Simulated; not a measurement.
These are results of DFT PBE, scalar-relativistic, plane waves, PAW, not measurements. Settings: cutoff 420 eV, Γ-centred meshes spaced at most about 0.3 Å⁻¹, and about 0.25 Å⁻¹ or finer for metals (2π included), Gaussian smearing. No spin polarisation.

Each guess is relaxed in cell and atoms at zero pressure, on a coarse mesh first where it starts far from rest and then on a converged one. The steps can't lower the symmetry of the start, but it can rise. Energies are static (0 K, no zero-point motion).

Two unrelaxed guesses for Hf2ZrC3:

Guess 1.

```
CELL_PARAMETERS angstrom
2.58073 1.48999 4.36643
-2.58073 1.48999 4.36643
0.00000 -2.97997 4.36643
ATOMIC_POSITIONS crystal
Zr 0.50000 0.50000 0.50000
Hf 0.87337 0.87337 0.87337
Hf 0.12663 0.12663 0.12663
C 0.50000 0.00000 0.50000
C 0.50000 0.50000 0.00000
C 0.00000 0.50000 0.50000
```

Guess 2.

```
CELL_PARAMETERS angstrom
5.50842 0.00000 0.00000
-2.75421 4.77043 0.00000
0.00000 0.00000 3.31844
ATOMIC_POSITIONS crystal
Zr 0.00000 0.00000 0.00000
Hf 0.33333 0.66667 0.00000
Hf 0.66667 0.33333 0.00000
C 0.50000 0.00000 0.50000
C 0.50000 0.50000 0.50000
C 0.00000 0.50000 0.50000
```

**Question.** Where do they end, and which end is lower?

**Answer.** Guess 1 ends lower, by 141 meV/atom. Guess 1: R-3m at 16.8 Å³/atom → R-3m at 15.6 Å³/atom; Guess 2: P6/mmm at 14.5 Å³/atom → P6/mmm at 14.4 Å³/atom. Counting C atoms around Hf and Zr (those within 1.25 times the shortest such distance or 1.15 times the sum of covalent radii, 1.27 where that leaves under three; the shortest distance is added where it exceeds 1.18 times the sum of covalent radii), the end of guess 1 has Hf 3, Zr 6 and the end of guess 2 has Hf 6, Zr 12 from 3.2 Å. End of guess 1. Conventional cell: a = 5.878 Å, c = 9.397 Å. Zr has 6 C at 2.31 Å, 2 Hf at 2.91 Å and 6 Hf at 3.40 Å; around Hf lie 3 C at 2.16 Å, 1 Zr at 2.91 Å and 3 Zr at 3.40 Å; C is surrounded by 2 Hf at 2.16 Å and 2 Zr at 2.31 Å. End of guess 2. Conventional cell: a = 5.682 Å, c = 3.087 Å. Around Zr lie 2 Zr at 3.09 Å, 12 C at 3.23 Å and 6 Hf at 3.28 Å; Hf has 6 C at 2.25 Å, 2 Hf at 3.09 Å, 3 Zr at 3.28 Å and 3 Hf at 3.28 Å; C has 4 Hf at 2.25 Å, 4 C at 2.84 Å, 2 C at 3.09 Å and 4 Zr at 3.23 Å.

Ends held by symmetry can be saddle points. Neither end is the lowest form computed: that has Zr and Hf ordered on rock salt sites, space group P-3m1 (No. 164) and lies 1.09 eV/atom below the better end. Even the lowest of the cells shown lies +0.19 eV/atom against the elements. These runs have no spin–orbit coupling, which can matter for Hf. Some structure types and database cells were kept out of the candidates from the start, so a known form may be missing.
